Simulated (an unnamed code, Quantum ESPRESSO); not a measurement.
# 4 layers of Pt in Li(100), on the host's sites: ballistic transmission, part 2 of 5

Wanted: the transmission near the Fermi level and the conductance of this junction: 4 layers of Pt in Li(100), on the host's sites.

Quantum ESPRESSO 7.5; plane-wave DFT, PBE, GBRV ultrasoft pseudopotentials; cross-check by the unnamed code with PAW datasets.

So far. Step 2 (Self-consistent run): The run needed 98 iterations to bring the estimated error under 1e-07 Ry; the largest force on any atom, held or free, is 1.19 eV/Å.

## Step 3: Transmission with pwcond.x

Level of this step: transmission by pwcond, lead and junction from one cell; plane-wave DFT, PBE, GBRV ultrasoft pseudopotentials (Quantum ESPRESSO).

prefixt takes both regions from one run: the lead from 0 to bdl, the scattering region from bdl to bds (units of alat). ikind = 1 puts the same lead on both sides. The program's T_tot counts both spins in a run without spin; the tables below give T per spin.

File cond.in:

```
&inputcond
  outdir = './out'
  prefixt = 'scf'
  tran_file = 'cond.dat'
  bdl = 2.0000000000
  bds = 9.5370790116
  ikind = 1
  ewind = 4.0
  epsproj = 1e-05
  nz1 = 7
  energy0 = 0.4
  denergy = -0.4
/
15
  0.00000000 0.00000000 0.01562500
  0.00000000 0.12500000 0.06250000
  0.00000000 0.25000000 0.06250000
  0.00000000 0.37500000 0.06250000
  0.00000000 0.50000000 0.03125000
  0.12500000 0.12500000 0.06250000
  0.12500000 0.25000000 0.12500000
  0.12500000 0.37500000 0.12500000
  0.12500000 0.50000000 0.06250000
  0.25000000 0.25000000 0.06250000
  0.25000000 0.37500000 0.12500000
  0.25000000 0.50000000 0.06250000
  0.37500000 0.37500000 0.06250000
  0.37500000 0.50000000 0.06250000
  0.50000000 0.50000000 0.01562500
3
```

Command:

```
OMP_NUM_THREADS=1 mpirun -n 2 pwcond.x -in cond.in > cond.out
```

The log of the run:

```text
[banner, memory and clock lines left out]
Program PWCOND v.7.5 starts

          URL

     ./out/scf.save/

     IMPORTANT: XC functional enforced from input :
     Exchange-correlation= PBE
                           (   1   4   3   4   0   0   0)
     Any further DFT definition will be discarded
     Please, verify this is what you really want

     negative rho (up, down):  7.174E-01 0.000E+00
     Reading collected, re-writing distributed wavefunctions

===== INPUT FILE containing all the regions =====

     GEOMETRY:

     lattice parameter (alat)  =       6.5007  a.u.
     the volume                =    2619.9157 (a.u.)^3
     the cross section         =      42.2586 (a.u.)^2
     l of the unit cell        =       9.5371 (alat)
     number of atoms/cell      =           20
     number of atomic types    =            2

     crystal axes: (cart. coord. in units of alat)
               a(1) = (  1.0000  0.0000  0.0000 )
               a(2) = (  0.0000  1.0000  0.0000 )
               a(3) = (  0.0000  0.0000  9.5371 )

   Cartesian axes

     site n.     atom                  positions (alat units)
          1        Li     tau(  1)=(  0.0000  0.0000  9.5371  )
          2        Li     tau(  2)=(  0.5000  0.5000  0.5000  )
          3        Li     tau(  3)=(  0.0000  0.0000  1.0000  )
          4        Li     tau(  4)=(  0.5000  0.5000  1.5000  )
          5        Li     tau(  5)=(  0.0000  0.0000  2.0000  )
          6        Li     tau(  6)=(  0.5000  0.5000  2.5000  )
          7        Li     tau(  7)=(  0.0000  0.0000  3.0000  )
          8        Li     tau(  8)=(  0.5000  0.5000  3.5000  )
          9        Pt     tau(  9)=(  0.0000  0.0000  3.9421  )
         10        Pt     tau( 10)=(  0.5000  0.5000  4.3264  )
         11        Pt     tau( 11)=(  0.0000  0.0000  4.7107  )
         12        Pt     tau( 12)=(  0.5000  0.5000  5.0949  )
         13        Li     tau( 13)=(  0.0000  0.0000  5.5371  )
         14        Li     tau( 14)=(  0.5000  0.5000  6.0371  )
         15        Li     tau( 15)=(  0.0000  0.0000  6.5371  )
         16        Li     tau( 16)=(  0.5000  0.5000  7.0371  )
         17        Li     tau( 17)=(  0.0000  0.0000  7.5371  )
         18        Li     tau( 18)=(  0.5000  0.5000  8.0371  )
         19        Li     tau( 19)=(  0.0000  0.0000  8.5371  )
         20        Li     tau( 20)=(  0.5000  0.5000  9.0371  )

     nr1s                      =           27
     nr2s                      =           27
     nr3s                      =          250
     nr1sx                     =           27
     nr2sx                     =           27
     nr3sx                     =          250
     nr1                       =           30
     nr2                       =           30
     nr3                       =          288
     nr1x                      =           30
     nr2x                      =           30
     nr3x                      =          288

 _______________________________
  Radii of nonlocal spheres:

     type       ibeta     ang. mom.          radius (alat units)
       Li         1         0                    0.3102
       Li         2         0                    0.3102
       Li         3         0                    0.3102
       Li         4         1                    0.3102
       Li         5         1                    0.3102
       Pt         1         0                    0.3821
       Pt         2         0                    0.3821
       Pt         3         1                    0.3821
       Pt         4         1                    0.3821
       Pt         5         2                    0.3821
       Pt         6         2                    0.3821
----- General information -----

--- T calc. with identical leads (ikind=1) ---

     nrx                       =           27
     nry                       =           27
     nz1                       =            7

     energy0               =         4.0E-01
     denergy               =        -4.0E-01
     nenergy               =          3
     ecut2d                =         4.0E+01
     ewind                 =         4.0E+00
     epsproj               =         1.0E-05

     number of k_|| points=   15
                       cryst. coord.
        k(    1) = (   0.0000000   0.0000000), wk =   0.0156250
        k(    2) = (   0.0000000   0.1250000), wk =   0.0625000
        k(    3) = (   0.0000000   0.2500000), wk =   0.0625000
        k(    4) = (   0.0000000   0.3750000), wk =   0.0625000
        k(    5) = (   0.0000000   0.5000000), wk =   0.0312500
        k(    6) = (   0.1250000   0.1250000), wk =   0.0625000
        k(    7) = (   0.1250000   0.2500000), wk =   0.1250000
        k(    8) = (   0.1250000   0.3750000), wk =   0.1250000
        k(    9) = (   0.1250000   0.5000000), wk =   0.0625000
        k(   10) = (   0.2500000   0.2500000), wk =   0.0625000
        k(   11) = (   0.2500000   0.3750000), wk =   0.1250000
        k(   12) = (   0.2500000   0.5000000), wk =   0.0625000
        k(   13) = (   0.3750000   0.3750000), wk =   0.0625000
        k(   14) = (   0.3750000   0.5000000), wk =   0.0625000
        k(   15) = (   0.5000000   0.5000000), wk =   0.0156250
----- Information about left/right lead -----

     nocros                   =            9
     noins                    =           27
     norb                     =           45
     norbf                    =          189
     nrz                      =           52

      iorb      type   ibeta   ang. mom.   m       position (alat)
        1        1       1        0        1   taunew(   1)=(  0.0000  0.0000  0.0000)
        2        1       2        0        1   taunew(   2)=(  0.0000  0.0000  0.0000)
        3        1       3        0        1   taunew(   3)=(  0.0000  0.0000  0.0000)
        4        1       4        1        1   taunew(   4)=(  0.0000  0.0000  0.0000)
        5        1       4        1        2   taunew(   5)=(  0.0000  0.0000  0.0000)
        6        1       4        1        3   taunew(   6)=(  0.0000  0.0000  0.0000)
        7        1       5        1        1   taunew(   7)=(  0.0000  0.0000  0.0000)
        8        1       5        1        2   taunew(   8)=(  0.0000  0.0000  0.0000)
        9        1       5        1        3   taunew(   9)=(  0.0000  0.0000  0.0000)
       10        1       1        0        1   taunew(  10)=(  0.5000  0.5000  0.5000)
       11        1       2        0        1   taunew(  11)=(  0.5000  0.5000  0.5000)
       12        1       3        0        1   taunew(  12)=(  0.5000  0.5000  0.5000)
       13        1       4        1        1   taunew(  13)=(  0.5000  0.5000  0.5000)
[...]
137        1       2        0        1   taunew( 137)=(  0.5000  0.5000  5.0371)
      138        1       3        0        1   taunew( 138)=(  0.5000  0.5000  5.0371)
      139        1       4        1        1   taunew( 139)=(  0.5000  0.5000  5.0371)
      140        1       4        1        2   taunew( 140)=(  0.5000  0.5000  5.0371)
      141        1       4        1        3   taunew( 141)=(  0.5000  0.5000  5.0371)
      142        1       5        1        1   taunew( 142)=(  0.5000  0.5000  5.0371)
      143        1       5        1        2   taunew( 143)=(  0.5000  0.5000  5.0371)
      144        1       5        1        3   taunew( 144)=(  0.5000  0.5000  5.0371)
      145        1       1        0        1   taunew( 145)=(  0.0000  0.0000  5.5371)
      146        1       2        0        1   taunew( 146)=(  0.0000  0.0000  5.5371)
      147        1       3        0        1   taunew( 147)=(  0.0000  0.0000  5.5371)
      148        1       4        1        1   taunew( 148)=(  0.0000  0.0000  5.5371)
      149        1       4        1        2   taunew( 149)=(  0.0000  0.0000  5.5371)
      150        1       4        1        3   taunew( 150)=(  0.0000  0.0000  5.5371)
      151        1       5        1        1   taunew( 151)=(  0.0000  0.0000  5.5371)
      152        1       5        1        2   taunew( 152)=(  0.0000  0.0000  5.5371)
      153        1       5        1        3   taunew( 153)=(  0.0000  0.0000  5.5371)
      154        1       1        0        1   taunew( 154)=(  0.5000  0.5000  6.0371)
      155        1       2        0        1   taunew( 155)=(  0.5000  0.5000  6.0371)
      156        1       3        0        1   taunew( 156)=(  0.5000  0.5000  6.0371)
      157        1       4        1        1   taunew( 157)=(  0.5000  0.5000  6.0371)
      158        1       4        1        2   taunew( 158)=(  0.5000  0.5000  6.0371)
      159        1       4        1        3   taunew( 159)=(  0.5000  0.5000  6.0371)
      160        1       5        1        1   taunew( 160)=(  0.5000  0.5000  6.0371)
      161        1       5        1        2   taunew( 161)=(  0.5000  0.5000  6.0371)
      162        1       5        1        3   taunew( 162)=(  0.5000  0.5000  6.0371)
      163        1       1        0        1   taunew( 163)=(  0.0000  0.0000  6.5371)
      164        1       2        0        1   taunew( 164)=(  0.0000  0.0000  6.5371)
      165        1       3        0        1   taunew( 165)=(  0.0000  0.0000  6.5371)
      166        1       4        1        1   taunew( 166)=(  0.0000  0.0000  6.5371)
      167        1       4        1        2   taunew( 167)=(  0.0000  0.0000  6.5371)
      168        1       4        1        3   taunew( 168)=(  0.0000  0.0000  6.5371)
      169        1       5        1        1   taunew( 169)=(  0.0000  0.0000  6.5371)
      170        1       5        1        2   taunew( 170)=(  0.0000  0.0000  6.5371)
      171        1       5        1        3   taunew( 171)=(  0.0000  0.0000  6.5371)
      172        1       1        0        1   taunew( 172)=(  0.5000  0.5000  7.0371)
      173        1       2        0        1   taunew( 173)=(  0.5000  0.5000  7.0371)
      174        1       3        0        1   taunew( 174)=(  0.5000  0.5000  7.0371)
      175        1       4        1        1   taunew( 175)=(  0.5000  0.5000  7.0371)
      176        1       4        1        2   taunew( 176)=(  0.5000  0.5000  7.0371)
      177        1       4        1        3   taunew( 177)=(  0.5000  0.5000  7.0371)
      178        1       5        1        1   taunew( 178)=(  0.5000  0.5000  7.0371)
      179        1       5        1        2   taunew( 179)=(  0.5000  0.5000  7.0371)
      180        1       5        1        3   taunew( 180)=(  0.5000  0.5000  7.0371)
      181        1       1        0        1   taunew( 181)=(  0.0000  0.0000  7.5371)
      182        1       2        0        1   taunew( 182)=(  0.0000  0.0000  7.5371)
      183        1       3        0        1   taunew( 183)=(  0.0000  0.0000  7.5371)
      184        1       4        1        1   taunew( 184)=(  0.0000  0.0000  7.5371)
      185        1       4        1        2   taunew( 185)=(  0.0000  0.0000  7.5371)
      186        1       4        1        3   taunew( 186)=(  0.0000  0.0000  7.5371)
      187        1       5        1        1   taunew( 187)=(  0.0000  0.0000  7.5371)
      188        1       5        1        2   taunew( 188)=(  0.0000  0.0000  7.5371)
      189        1       5        1        3   taunew( 189)=(  0.0000  0.0000  7.5371)
 ngper, shell number =          137          22
 ngper, n2d =          137          99
---  E-Ef =    0.4000000  k =    0.0000000   0.0000000
---  ie =          1  ik =          1
 Nchannels of the left tip =            1
 Right moving states:
   k1(2pi/a)   k2(2pi/a)   E-Ef (eV)
   0.2731878   0.0000014   0.4000000
 Left moving states:
   k1(2pi/a)   k2(2pi/a)   E-Ef (eV)
  -0.2731878   0.0000014   0.4000000

 to transmit
 Band j to band i transmissions and reflections:
    j         i     |T_ij|^2    |R_ij|^2

    1 -->     1     0.51832     0.48168
   Total T_j, R_j =    0.51832  0.48168

E-Ef(ev), T(x2 spins) =    0.4000000   1.0366396
---  E-Ef =    0.0000000  k =    0.0000000   0.0000000
---  ie =          2  ik =          1
 Nchannels of the left tip =            1
 Right moving states:
   k1(2pi/a)   k2(2pi/a)   E-Ef (eV)
   0.2084328   0.0000015   0.0000000
 Left moving states:
   k1(2pi/a)   k2(2pi/a)   E-Ef (eV)
  -0.2084327   0.0000015   0.0000000

 to transmit
 Band j to band i transmissions and reflections:
    j         i     |T_ij|^2    |R_ij|^2

    1 -->     1     0.52136     0.47864
   Total T_j, R_j =    0.52136  0.47864

E-Ef(ev), T(x2 spins) =    0.0000000   1.0427256
---  E-Ef =   -0.4000000  k =    0.0000000   0.0000000
---  ie =          3  ik =          1
 Nchannels of the left tip =            1
 Right moving states:
   k1(2pi/a)   k2(2pi/a)   E-Ef (eV)
   0.1397787   0.0000017  -0.4000000
 Left moving states:
   k1(2pi/a)   k2(2pi/a)   E-Ef (eV)
  -0.1397786   0.0000017  -0.4000000

 to transmit
 Band j to band i transmissions and reflections:
    j         i     |T_ij|^2    |R_ij|^2

    1 -->     1     0.56536     0.43464
   Total T_j, R_j =    0.56536  0.43464

E-Ef(ev), T(x2 spins) =   -0.4000000   1.1307238
 ngper, shell number =          137          68
 ngper, n2d =          137         100
[... further energies and points left out ...]
---  E-Ef =    0.4000000  k =    0.5000000   0.5000000
---  ie =          1  ik =         15
 Nchannels of the left tip =            2
 Right moving states:
   k1(2pi/a)   k2(2pi/a)   E-Ef (eV)
   0.2098466  -0.0000001   0.4000000
   0.2098466  -0.0000001   0.4000000
 Left moving states:
   k1(2pi/a)   k2(2pi/a)   E-Ef (eV)
  -0.2098466  -0.0000001   0.4000000
  -0.2098466  -0.0000001   0.4000000

 to transmit
 Band j to band i transmissions and reflections:
    j         i     |T_ij|^2    |R_ij|^2

    1 -->     1     0.23961     0.40278
    1 -->     2     0.00000     0.35760
   Total T_j, R_j =    0.23961  0.76039

    2 -->     1     0.00000     0.35760
    2 -->     2     0.23961     0.40278
   Total T_j, R_j =    0.23961  0.76039

E-Ef(ev), T(x2 spins) =    0.4000000   0.9584558
---  E-Ef =    0.0000000  k =    0.5000000   0.5000000
---  ie =          2  ik =         15
 Nchannels of the left tip =            0
 Right moving states:
   k1(2pi/a)   k2(2pi/a)   E-Ef (eV)
 Left moving states:
   k1(2pi/a)   k2(2pi/a)   E-Ef (eV)

 to transmit
          E-Ef(ev), T =    0.0000000   0.0000000
---  E-Ef =   -0.4000000  k =    0.5000000   0.5000000
---  ie =          3  ik =         15
 Nchannels of the left tip =            0
 Right moving states:
   k1(2pi/a)   k2(2pi/a)   E-Ef (eV)
 Left moving states:
   k1(2pi/a)   k2(2pi/a)   E-Ef (eV)

 to transmit
          E-Ef(ev), T =   -0.4000000   0.0000000
   T_tot     0.40000      0.98218E+00
   T_tot     0.00000      0.12530E+01
   T_tot    -0.40000      0.12935E+01

Note: The following floating-point exceptions are signalling: IEEE_UNDERFLOW_FLAG
Note: The following floating-point exceptions are signalling: IEEE_UNDERFLOW_FLAG
```

Read from the output:

| Item | Value |
| --- | --- |
| lead channels at the Fermi level, one spin | 1.203 |
| transmission at the Fermi level, one spin | 0.6265 |
| conductance | 0.6265 G₀ |

Per spin; mean over the k mesh across the current. Table of open channels, zone mean by energy, zero at the Fermi level:

| energy (eV) | open channels, zone mean |
| --- | --- |
| -0.400 | 1.08 |
| 0.000 | 1.20 |
| 0.400 | 1.36 |

Per spin; mean over the k mesh across the current. Table of transmission, zone mean by energy, zero at the Fermi level:

| energy (eV) | transmission, zone mean |
| --- | --- |
| -0.400 | 0.647 |
| 0.000 | 0.627 |
| 0.400 | 0.491 |

At 0.000 eV; k in fractions of b1, b2. Transmission by k point:

| k1 | k2 | weight | t | channels |
| --- | --- | --- | --- | --- |
| 0 | 0 | 0.01562 | 0.5214 | 1 |
| 0 | 0.125 | 0.0625 | 0.5449 | 1 |
| 0 | 0.25 | 0.0625 | 0.7037 | 1 |
| 0 | 0.375 | 0.0625 | 0.957 | 1 |
| 0 | 0.5 | 0.03125 | 0.05235 | 2 |
| 0.125 | 0.125 | 0.0625 | 0.743 | 1 |
| 0.125 | 0.25 | 0.125 | 0.6419 | 1 |
| 0.125 | 0.375 | 0.125 | 0.7189 | 1 |
| 0.125 | 0.5 | 0.0625 | 0.4505 | 2 |
| 0.25 | 0.25 | 0.0625 | 0.352 | 1 |
| 0.25 | 0.375 | 0.125 | 0.1317 | 1 |
| 0.25 | 0.5 | 0.0625 | 1.112 | 2 |
| 0.375 | 0.375 | 0.0625 | 0.06314 | 1 |
| 0.375 | 0.5 | 0.0625 | 1.956 | 2 |
| 0.5 | 0.5 | 0.01562 | 0 | 0 |

The run is unpolarised; a magnetic state was not tried, may lie lower and would change T.

At no point does T exceed the number of channels.

[end of part 2 of 5]

[Logs are printed without paths, hosts, clocks, repeated set-up lines and the standing remarks that a program may print on its own settings, such as how far it seeks lower states.]

[Hosts, paths, dates, database ids (printed as entryN), source tags and the programs' standing remarks are cut or masked in the printed files.]

[Maps of the electrostatic potential energy from the unnamed code leave out the sawtooth potential of an applied field or a dipole correction, so their vacuum need not be flat; planar profiles and work functions include it.]
